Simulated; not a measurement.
## What internal relaxation does to the elastic constants of GaO

These are results of an electronic-structure code, DFT PBEsol, scalar-relativistic, plane waves, PAW, not measurements. Settings: 420 eV plane-wave cutoff, Γ-centred 12×12×12 mesh, fixed occupations. No spin polarisation.

Relaxed structure:
```yaml
crystal:
  lattice:
    - [1.52981, 0.88323, 6.70780]
    - [-1.52981, 0.88323, 6.70780]
    - [0.00000, -1.76647, 6.70780]
  atoms:
    - { symbol: Ga, position: [0.06156, 0.06156, 0.06156] }
    - { symbol: Ga, position: [0.93863, 0.93863, 0.93863] }
    - { symbol: O, position: [0.76466, 0.76466, 0.76466] }
    - { symbol: O, position: [0.56915, 0.56915, 0.56915] }
```

The cell was built by swapping an element in a database structure (itself possibly hypothetical) and relaxing; it need not be the stable form of this composition. The crystal is built of layers and no dispersion correction was added, so the binding between them is poorly described, and with it their spacing and whatever depends on it.

Clamped-ion constants (GPa, Voigt order; atoms follow the strain homogeneously):
```
294.3 104.3  49.1   1.6   0.0   0.0
104.3 294.3  49.1  -1.6   0.0   0.0
 49.1  49.1 166.9   0.0   0.0   0.0
  1.6  -1.6   0.0  64.5   0.0   0.0
  0.0   0.0   0.0   0.0  64.5   1.6
  0.0   0.0   0.0   0.0   1.6  95.0
```

What are the constants once the atoms relax in each strained cell?

Answers

```
221.1  83.5  12.2   4.3   0.0   0.0
 83.5 221.1  12.2  -4.3   0.0   0.0
 12.2  12.2  15.4   0.0   0.0   0.0
  4.3  -4.3   0.0  10.5   0.0   0.0
  0.0   0.0   0.0   0.0  10.5   4.3
  0.0   0.0   0.0   0.0   4.3  68.8
```
The Voigt shear modulus goes from 81.7 to 41.3 GPa and the Voigt bulk modulus from 128.9 to 74.8 GPa. Relaxation subtracts ΛᵀK⁻¹Λ/V, with Λ the forces that a strain puts on the atoms and K the zone-centre force constants. At a stable cell this can only lower the diagonal constants, and it acts only for strains that share their symmetry with an optical mode; elsewhere, and where the coupling is weak, the constants hardly move.

Cost: 2 runs of about 31 core-minutes in all, on Oxide Virtual Turin-like Processor (Zen 5), Intel Xeon Platinum 8488C (Sapphire Rapids) (shared hosts).